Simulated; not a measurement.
Si2Sn, ordered on the diamond lattice (P-3m1) with 6 atoms a cell, relaxed with r2SCAN. Si is surrounded by 4 Si at 2.35–2.48 Å; Si is surrounded by 1 Si at 2.35 Å and 3 Sn at 2.55 Å; Sn is surrounded by 3 Si at 2.55 Å and 1 Sn at 2.82 Å.

Space group P-3m1 (No. 164). a = 4.120 Å, b = 4.120 Å, c = 10.085 Å, α = 90.00°, β = 90.00°, γ = 120.00°
```tsv
atom	site	symmetry	x	y	z
Si	2d	3m.	0.6667	0.3333	0.5349
Si	2d	3m.	0.3333	0.6667	0.2322
Sn	2c	3m.	0.0000	0.0000	0.8601
```

The questions ask for values computed with a plane-wave code on this geometry. All values are calculated for a non-magnetic cell, which may be hypothetical.

Q: What gap does PBE give, and where are the band edges?

A: With PBE the gap is 0.07 eV and direct, at Γ. (With 0.02 eV of smearing so small a gap leaves both edges partly filled, and it could close between the points sampled.)

Q: What does PBE+SOC give for the gap (12×12×4 mesh)?

A: With PBE+SOC the gap is 0.02 eV and direct, at Γ. (This is within a few times the smearing of 0.02 eV, so the filling near the edges can be smeared.) The gap differs by -0.05 eV from PBE's.

Q: How does the gap change from PBE to HSE06 (6×6×2)?

A: With HSE06 the gap is 0.62 eV and direct, at Γ. The gap differs by +0.55 eV from PBE's.

Q: How do the levels compare, in gap and in cost?

A: r2SCAN covers 44 % of the step from PBE to HSE06, while HSE06 needs about 7 times r2SCAN's cost (on a coarser mesh). Spin-orbit coupling moves the least or the direct gap by up to 0.05 eV, so it is at the margin where a tenth of an eV counts. Among these functionals the gap stays direct.

Only the levels marked +SOC include spin-orbit coupling.

The meshes of the hybrids are coarse, so their gaps aren't converged to the digits shown.

Gaps under 0.1 eV (PBE, PBE+SOC) can't be told from a closed one: the bands may be in normal order or already inverted, which a gap's size doesn't show.

Run times: 6 timed runs behind this (inputs of 6 atoms) took 13 s to 2.5 min of wall time each (median 43 s), on 4 threads of Arm Neoverse N1. Of these: PBE band structure, 13 s; r2SCAN single point, 20 s; r2SCAN relaxation, 27 s; PBE relaxation, 60 s; HSE06 single point, 2.5 min. Launch command: `dft run input.yaml --threads 4 --pin off --max-ram 6451MiB --backend cpu --events-out ev --progress --plain --runs-dir out`. This isn't a like-for-like benchmark. The hosts were shared, so the times are rough. The program was a development build.
